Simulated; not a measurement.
# An added N started as a split pair with a N atom in β-Si3N4, 43 atoms, charge −3

Computed with an electronic-structure code, DFT, PBEsol, PAW, plane waves.

Command:

```sh
dft run in.yaml --threads 7 --pin off --max-ram 13300MiB --runs-dir r --events-out ev --progress --plain
```

The input less its lattice and atoms:

```yaml
crystal:
  symmetry: { detect: false }
kpoints:
  mp_grid: { grid: [1, 1, 1], shift: [0.25, 0.25, 0.25] }
hamiltonian:
  xc: pbesol
total_charge: -3
scf:
  occupations: { method: fermi_dirac, width: 0.01 }
relax:
  f_tol: 0.03
  max_steps: 80
  escape_saddle: false
  adjacent_minimum: "off"
output:
  forces: true
  eigenvalues: true
  populations: true
  charged_corrections: { epsilon: 8 }
```

Start:

```xyz
43
Lattice="7.6247 0.0000 0.0000 -3.8124 6.6032 0.0000 0.0000 0.0000 8.7313" Properties=species:S:1:pos:R:3 pbc="T T T"
Si   -1.6011    5.0518    0.7638
Si   -1.5992    5.0816    3.6691
Si   -1.6117    5.0425    6.5455
Si    0.2284    2.6684    0.7256
Si    0.2163    2.6562    3.6509
Si    0.2398    2.6743    6.5409
Si    1.3770    5.4619    0.7256
Si    1.3665    5.4504    3.6185
Si    1.3704    5.4417    6.5653
Si    5.4360    1.5234    2.1831
Si    5.4334    1.5727    5.1231
Si    5.4469    1.4951    7.9926
Si    3.6267    3.9082    2.1901
Si    3.5989    3.9500    5.0875
Si    3.5519    3.8876    8.0079
Si    2.4351    1.1466    2.1838
Si    2.4370    1.1579    5.0773
Si    2.4256    1.1518    8.0225
N     0.0028    4.4135    0.7236
N     0.0517    4.4014    3.6413
N    -0.0049    4.3718    6.5464
N     3.7731    2.1949    2.1747
N     3.8247    2.2189    5.1081
N     3.8139    2.1845    8.0124
N     2.4139    0.1920    0.7761
N     2.4047    0.2140    3.6010
N     2.3993    0.2474    6.5860
N     6.2259    1.9811    0.7177
N     6.2080    1.9855    3.6575
N     6.2355    1.9887    6.5591
N     2.7800    4.4086    0.7333
N     2.2094    3.8998    3.5903
N     2.7934    4.4993    6.5715
N     1.4502    6.3978    2.2009
N     1.4010    6.3659    5.0550
N     1.4011    6.4312    8.0231
N    -2.4398    4.6282    2.1671
N    -2.4609    4.6186    5.1122
N    -2.4488    4.6366    8.0130
N     1.0451    2.1845    2.1887
N     1.0293    2.1790    5.1144
N     1.0601    2.2059    7.9967
N     3.3331    4.9919    3.6457
```

Steps:

```json
{"step": "start", "energy less the first (eV)": "0.000", "largest force component (eV/Å)": "5.811"}
{"step": "1", "energy less the first (eV)": "-1.611", "largest force component (eV/Å)": "2.758"}
{"step": "2", "energy less the first (eV)": "-4.745", "largest force component (eV/Å)": "6.584"}
{"step": "3", "energy less the first (eV)": "-6.598", "largest force component (eV/Å)": "3.650"}
{"step": "4", "energy less the first (eV)": "-8.360", "largest force component (eV/Å)": "1.317"}
{"step": "5", "energy less the first (eV)": "-8.627", "largest force component (eV/Å)": "0.326"}
{"step": "6", "energy less the first (eV)": "-8.635", "largest force component (eV/Å)": "0.050"}
{"step": "7", "energy less the first (eV)": "-8.636", "largest force component (eV/Å)": "0.013"}
```

A structure on the way, about -4.74 eV from the start:

```
Si N
1.0
     7.62472    0.00000    0.00000
    -3.81236    6.60320    0.00000
     0.00000    0.00000    8.73130
Si N
18 25
Cartesian
  -1.5188 5.0587 0.7407
  -1.7070 5.1286 3.6316
  -1.5134 5.0556 6.6184
  0.2020 2.6148 0.7060
  0.2034 2.7301 3.6380
  0.2070 2.6260 6.5507
  1.3844 5.4214 0.7351
  1.3187 5.3710 3.6498
  1.3944 5.4359 6.5322
  5.3701 1.5146 2.1504
  5.3722 1.5230 5.1078
  5.3549 1.5001 7.9852
  3.5951 4.0321 2.3243
  3.6457 4.0559 4.9943
  3.6169 3.9696 8.0187
  2.4495 1.2007 2.1755
  2.4586 1.2031 5.1012
  2.4822 1.1419 8.0045
  0.0523 4.3335 0.6871
  -0.1864 4.4295 3.6607
  0.0601 4.3539 6.6101
  3.8126 2.2757 2.1919
  3.8135 2.2929 5.0614
  3.7992 2.2565 8.0051
  2.4997 0.2051 0.7373
  2.4237 0.2590 3.6439
  2.5060 0.1954 6.5469
  6.2297 1.9584 0.6867
  6.2440 1.9296 3.6255
  6.2455 1.9331 6.5648
  2.8356 4.4919 0.7701
  2.1865 3.8702 3.6282
  2.8488 4.4895 6.5222
  1.3118 6.3770 2.1795
  1.2802 6.3965 5.1018
  1.3581 6.3672 7.9966
  -2.3472 4.5531 2.1176
  -2.3036 4.5866 5.2014
  -2.4042 4.6353 8.0405
  0.9035 2.0382 2.1550
  0.9195 2.0401 5.1160
  1.0245 2.0885 7.9947
  3.4507 5.2232 3.6791
```

End:

```
Si N
1.0
     7.62472    0.00000    0.00000
    -3.81236    6.60320    0.00000
     0.00000    0.00000    8.73130
Si N
18 25
Direct
  0.17865 0.75973 0.08283
  0.12649 0.76679 0.41708
  0.17891 0.76005 0.75145
  0.22705 0.39854 0.08374
  0.27260 0.43613 0.41731
  0.22705 0.39853 0.75093
  0.59716 0.82744 0.08568
  0.56324 0.82028 0.41719
  0.59732 0.82741 0.74889
  0.83025 0.24320 0.25537
  0.83024 0.24298 0.57899
  0.82302 0.23309 0.91721
  0.77200 0.61399 0.26781
  0.77193 0.61407 0.56604
  0.77611 0.60160 0.91700
  0.40725 0.17436 0.25205
  0.40743 0.17453 0.58222
  0.40709 0.17089 0.91718
  0.33949 0.66068 0.07963
  0.30387 0.67858 0.41736
  0.33964 0.66077 0.75558
  0.66639 0.34096 0.25352
  0.66661 0.34096 0.58060
  0.66683 0.33778 0.91710
  0.33537 0.02630 0.08349
  0.33021 0.03098 0.41719
  0.33568 0.02661 0.75080
  0.96614 0.29477 0.08171
  0.97915 0.30222 0.41726
  0.96618 0.29467 0.75273
  0.70979 0.68003 0.08425
  0.55983 0.58619 0.41723
  0.71018 0.68027 0.74964
  0.66402 0.97359 0.25127
  0.66420 0.97338 0.58317
  0.66571 0.97125 0.91729
  0.02615 0.66318 0.23079
  0.02639 0.66381 0.60343
  0.03636 0.69935 0.91706
  0.28158 0.31093 0.24430
  0.28184 0.31125 0.59025
  0.29346 0.31965 0.91728
  0.90144 0.78908 0.41691
```

The run converged.

Time: 17 s of wall time on 7 threads of a Neoverse-V2 processor, on a host shared with other runs; peak host memory 0.85 GiB.

(1) How much energy did the relaxation gain, and which atom moved most?

The one k point has no symmetry partners, which can distort the end along one axis.

Answers

(1) 8.64 eV in 7 steps, from a start with small random displacements (neighbours that lie too close to an added atom are first pushed off); atom 43 (N) moved 0.58 Å, the median atom 0.09 Å (drift of the whole cell removed).
